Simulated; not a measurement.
Before relaxation, Cl put at a hollow La-La site (LaSi2, I4_1/amd (No. 141)):

```yaml
crystal:
  lattice:
    - [4.33122, 0.00000, 0.00000]
    - [0.00000, 4.33122, 0.00000]
    - [0.00000, 0.00000, 31.79239]
  atoms:
    - { symbol: Si, position: [0.00000, 0.50000, 0.26736] }
    - { symbol: La, position: [0.50000, 0.00000, 0.30447] }
    - { symbol: Si, position: [0.00000, 0.50000, 0.34157] }
    - { symbol: Si, position: [0.00000, 0.00000, 0.37675] }
    - { symbol: La, position: [0.50000, 0.50000, 0.41385] }
    - { symbol: Si, position: [0.00000, 0.00000, 0.45096] }
    - { symbol: Si, position: [0.50000, 0.00000, 0.48553] }
    - { symbol: La, position: [0.00000, 0.50000, 0.52160] }
    - { symbol: Si, position: [0.50000, 0.00000, 0.55965] }
    - { symbol: Si, position: [0.50000, 0.50000, 0.59473] }
    - { symbol: La, position: [0.00000, 0.00000, 0.63560] }
    - { symbol: Si, position: [0.50000, 0.50000, 0.66640] }
    - { symbol: Cl, position: [0.00000, 0.50000, 0.70541] }
```

The calculation used DFT PBE, scalar-relativistic, plane waves, PAW. Settings: cutoff 420 eV, Γ-centred mesh 7×7×1 on the computed 13-atom cell, Gaussian smearing of 0.10 eV; no spin polarisation. A dipole correction removes the field between periodic images along c.

Atoms 1, 2, 3, 4, 5, 6 (counted from 1) are held. The cell is fixed. Force threshold 0.03 eV/Å.

| step | E − E_final (eV) | largest force (eV/Å) |
| --- | --- | --- |
| 1 | 0.033 | 0.349 |
| 2 | 0.013 | 0.164 |
| 3 | 0.003 | 0.100 |
| 4 | 0.001 | 0.054 |
| 5 | 0.000 | 0.018 |

(1) What is the final structure?

Spin-orbit coupling is left out, which matters for the bands of heavy elements. Spin polarisation was left out, and a magnetic state may lie lower.

Answers

(1) 
```xyz
13
Lattice="4.3312 0.0000 0.0000 0.0000 4.3312 0.0000 0.0000 0.0000 31.7924" Properties=species:S:1:pos:R:3 pbc="T T T"
Si    0.0000    2.1656    8.5000
La    2.1656    0.0000    9.6797
Si    0.0000    2.1656   10.8594
Si    0.0000    0.0000   11.9777
La    2.1656    2.1656   13.1574
Si    0.0000    0.0000   14.3370
Si    2.1656    0.0000   15.4342
La    0.0000    2.1656   16.6004
Si    2.1656    0.0000   17.8021
Si    2.1656    2.1656   18.9022
La    0.0000    0.0000   20.3650
Si    2.1656    2.1656   21.2078
Cl    0.0000    2.1656   22.6411
```

Wall time of the runs: PBE cell relaxation (6 atoms), 49 s; PBE relaxation (13 atoms), 72 s. They ran on 4 threads of Intel Xeon Platinum 8488C (Sapphire Rapids). Launch command: `dft run input.yaml --threads 4 --pin off --max-ram 10240MiB --backend cpu --events-out ev --progress --plain --runs-dir out`. This isn't a like-for-like benchmark. The hosts were shared, and the program was a development build.
